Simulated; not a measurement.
Method: DFT PBE, scalar-relativistic, plane waves, PAW. Settings: cutoff 420 eV, Γ-centred meshes spaced at most about 0.3 Å⁻¹, and about 0.25 Å⁻¹ or finer for metals (2π included), Gaussian smearing. No spin polarisation.

Temperature and zero-point effects are left out.

Two relaxed structures of SnBi₂O₄:

A.

```yaml
crystal:
  lattice:
    - [1.82560, 1.05401, 11.48444]
    - [-1.82560, 1.05401, 11.48444]
    - [0.00000, -2.10802, 11.48444]
  atoms:
    - { symbol: Sn, position: [0.00000, 0.00000, 0.00000] }
    - { symbol: Bi, position: [0.57720, 0.57720, 0.57720] }
    - { symbol: Bi, position: [0.42280, 0.42280, 0.42280] }
    - { symbol: O, position: [0.88483, 0.88483, 0.88483] }
    - { symbol: O, position: [0.11517, 0.11517, 0.11517] }
    - { symbol: O, position: [0.70845, 0.70845, 0.70845] }
    - { symbol: O, position: [0.29155, 0.29155, 0.29155] }
```

B.

```yaml
crystal:
  lattice:
    - [0.00000, 5.05548, 5.05548]
    - [5.05548, 0.00000, 5.05548]
    - [5.05548, 5.05548, 0.00000]
  atoms:
    - { symbol: Sn, position: [0.50000, 0.50000, 0.50000] }
    - { symbol: Sn, position: [0.75000, 0.75000, 0.75000] }
    - { symbol: Bi, position: [0.12500, 0.12500, 0.12500] }
    - { symbol: Bi, position: [0.62500, 0.12500, 0.12500] }
    - { symbol: Bi, position: [0.12500, 0.62500, 0.12500] }
    - { symbol: Bi, position: [0.12500, 0.12500, 0.62500] }
    - { symbol: O, position: [0.90201, 0.36600, 0.36600] }
    - { symbol: O, position: [0.36600, 0.36600, 0.36600] }
    - { symbol: O, position: [0.36600, 0.36600, 0.90201] }
    - { symbol: O, position: [0.36600, 0.90201, 0.36600] }
    - { symbol: O, position: [0.88400, 0.34799, 0.88400] }
    - { symbol: O, position: [0.88400, 0.88400, 0.88400] }
    - { symbol: O, position: [0.88400, 0.88400, 0.34799] }
    - { symbol: O, position: [0.34799, 0.88400, 0.88400] }
```

Question: Which would you expect to be lower, and how large is the difference?

Answer: B is lower, by 114 meV/atom. A has space group R-3m (No. 166), 18.9 Å³/atom and no gap on its mesh; B has the spinel type, space group Fd-3m (No. 227), 18.5 Å³/atom and a gap of 0.46 eV. Counting O atoms around Bi and Sn (those within 1.25 times the shortest such distance or 1.15 times the sum of covalent radii; a plus sign parts nearer from farther groups; the shortest distance is added where it is long for a bond), A has Sn 6 from 2.6 Å, Bi 3+3 and B has Sn 4, Bi 6. Both come from invented guesses. The lowest form computed isn't among them: it has space group Pbam (No. 55), 15.5 Å³/atom and lies 11 meV/atom below the best shown.

Weakly bound directions are ill-defined at this level, which has no dispersion term (R-3m), and this can change margins and order among such cells. These runs have no spin–orbit coupling, which can matter for Bi. Kohn–Sham gaps at this level usually fall short of measured ones. The missing spin–orbit coupling can work the other way here. The zero gap of R-3m may come from the functional, which often closes small gaps. Cells relaxed within their symmetry can be saddle points. Some structure types and database cells were kept out of the candidates from the start, so a known form may be missing.
